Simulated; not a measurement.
**A plane-wave run on YbSn$_{3}$**

Input file of the program:

```yaml
crystal:
  lattice:
    - [4.653357, 0.0, 0.0]
    - [0.04741, -4.650242, 0.0]
    - [0.0, 0.0, 17.242089]
  atoms:
    - { symbol: Sn, position: [0.987945, 0.445028, 0.205646] }
    - { symbol: Sn, position: [0.476831, 0.511371, 0.070167] }
    - { symbol: Sn, position: [0.509404, 0.961204, 0.196971] }
    - { symbol: Yb, position: [0.973521, 0.016095, 0.070045] }
kpoints:
  mp_grid: { grid: [4, 4, 1], shift: [0.5, 0.5, 0.0] }
magnetization:
  spin_polarized: false
scf:
  occupations: { method: fermi_dirac, width: 0.011 }
  lower_state_search: "off"
  max_iter: 200
hamiltonian:
  pseudopotentials: { kind: paw }
  xc: pbe
  hubbard:
    sites: [{ species: Yb, l: f, u_eff: 2.5 }]
    projectors: all-electron-ortho-atomic
basis:
  ecutwfc: 420
  fft_grid_basis: typed
output:
  forces: true
  stress: true
  eigenvalues: true
  bader: true
  populations: true
  elf: true
  write_potential: true
  volumetric_format: npy
  dos:
    e_range: [-12, 8]
    de: 0.05
    projected: { site_lists: { Sn: [Sn], Yb: [Yb] } }
    method: { smearing: { sigma: 0.1, scheme: gaussian } }
checkpoint:
  read: saved_state
```

The saved state is an earlier solution for the same cell, perhaps on another mesh. 

Output (shortened):

```
Free energy (F): -31867.4583 eV
Harris-Foulkes:  -31867.4583 eV  (|F-HF|=7.57e-7)
Internal energy: -31867.4583 eV  (E = F + TS)
E sigma→0 (E₀):  -31867.4583 eV
Entropy (-TS):    0.0000 eV (-0.000 meV/atom)
Fermi energy:    0.8124 eV
--- Per-component energies (eV) ---
  E_band       = -894.8070
  E_kinetic    = 912.1193
  E_local      = -38796.7387  (includes V_loc(G=0)·N_el)
  E_nonlocal   = 460.2414
  E_hartree    = 18994.7310
  E_xc         = -1309.6734
  E_vxc        = -489.4339  (∫ρ·V_xc dr)
  E_hubbard    = 0.1278  (on-site DFT+U / exact-exchange correction)
  E_vhub       = -17.1153  (the Hubbard potential's part of the band-sum identity)
  E_paw        = -19765.4374  (= ΣΔE_a)
  E_vpaw       = -953.3407  (= ΣTr[D̂ρ^β])
  E_aug_tail   = 0.0000  (compensation charges beyond the density's cutoff)
  E_ewald      = 7637.1718
  E_smearing   =  0.0000  (= −TS)
--- Forces (eV/Å), atoms counted from 1 ---
  atom   1  Sn     0.1089    -0.3282     0.2314
  atom   2  Sn    -0.1060     0.0142    -0.0758
  atom   3  Sn    -0.3532    -0.1762     0.4699
  atom   4  Yb     0.3503     0.4902    -0.6255
--- Stress (GPa, compression-positive) ---
       -0.3848      -0.0230      -0.2227
       -0.0230      -0.1243      -0.4951
       -0.2227      -0.4951       0.6692
  P = ⅓ Tr σ = 0.0534 GPa (0.534 kbar)
--- Bader charges: 4 sites ---
  site symbol  charge [e]  shift [e]
     0     Sn     -0.1313     0.0000
     1     Sn     -0.8000     0.0000
     2     Sn     -0.2384     0.0000
     3     Yb      1.1697     0.0000
```

Origin: a slab in vacuum, so it need not be a known compound. Caveats: the exchange-correlation potential is rough where the density is thin; no spin polarisation, so a magnetic state may lie lower; stress is the mean over slab and vacuum.

The run behind this (4 atoms in its input) took 42 s of wall time on one thread (processor not recorded). The program was a development build.
